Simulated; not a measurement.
The guess for CuTe was made by a generator: two kinds of sheet stacked in turn (Pmmm, No. 47) (elements of the layers in order: Cu (Sn type), Te (Te type)).

```cif
data_structure
_symmetry_space_group_name_H-M 'P 1'
_symmetry_Int_Tables_number 1
_cell_length_a 3.0786
_cell_length_b 3.0786
_cell_length_c 7.7700
_cell_angle_alpha 90.000
_cell_angle_beta 90.000
_cell_angle_gamma 90.000
_cell_volume 73.64
loop_
_atom_site_label
_atom_site_type_symbol
_atom_site_fract_x
_atom_site_fract_y
_atom_site_fract_z
_atom_site_occupancy
Cu1 Cu 0.00000 0.00000 0.00000 1
Te1 Te 0.50000 0.00000 0.50000 1
```

Method: DFT PBE+D3(BJ), scalar-relativistic, plane waves, PAW. Cutoff 420 eV, Gaussian smearing, Γ-centred meshes. Cell and atoms relax first on a coarse mesh and then on a finer one. In between, the cell is made exact in the group found at 0.06 Å. In metals the finer mesh still leaves noise of several meV/atom or more. The steps can't lower the symmetry of their start. No spin polarisation.

A guess keeps its type if space group and coordination stay and the shape of the cell changes little (axis ratios within about 15 %, angles within 6°); the volume may change.

Q: Does it keep its structure type, or change into something else?

A: It doesn't keep its type. The symmetry goes from Pmmm (No. 47) to P4/mmm (No. 123). The volume per atom shrinks by 41.6 %, from 36.8 to 21.5 Å³. The shortest distance goes from 3.08 Å (Cu–Cu and Te–Te) to 2.66 Å (Cu–Te). Counting neighbours within 15 % of an atom's shortest distance, the start has Cu 4, Te 4 and the end Cu 6, Te 6. In detail, at the end around Cu lie 4 Te at 2.66 Å and 2 Cu at 3.04 Å; around Te lie 4 Cu at 2.66 Å and 2 Te at 3.04 Å.

```cif
data_structure
_symmetry_space_group_name_H-M 'P4/mmm'
_symmetry_Int_Tables_number 123
_cell_length_a 3.7628
_cell_length_b 3.7628
_cell_length_c 3.0387
_cell_angle_alpha 90.000
_cell_angle_beta 90.000
_cell_angle_gamma 90.000
_cell_volume 43.02
loop_
_atom_site_label
_atom_site_type_symbol
_atom_site_symmetry_multiplicity
_atom_site_Wyckoff_symbol
_atom_site_fract_x
_atom_site_fract_y
_atom_site_fract_z
_atom_site_occupancy
Cu1 Cu 1 a 0.00000 0.00000 0.00000 1
Te1 Te 1 c 0.50000 0.50000 0.00000 1
```

Formation energies are uncorrected and refer to the elements' standard structures at the same level.

Q: At what energy does it end?

A: +0.22 eV/atom. A positive value: parting into the elements would lower its energy.

The last run used an 18×16×14 mesh (in the run's order of axes) for its 2-atom cell and Gaussian smearing of 0.10 eV. Spin–orbit coupling, which can matter for Te, is left out. The cell is a metal run without spin; a magnetic state may lie lower. Symmetry constrained the relaxation, so the result can be a saddle point.

Wall-clock times with 2 atoms in the input, where recorded: PBE+D3(BJ) single point, 3.5 s; PBE+D3(BJ) cell relaxation (4 runs), 18 s to 4.1 min each. They ran on one thread of Arm Neoverse V1. Launch command: `dft run input.yaml --threads 1 --pin off --max-ram 2048MiB --backend cpu --events-out ev --progress --plain --runs-dir out`. Each time covers all that its run computed. The hosts were shared, and the program was a development build.
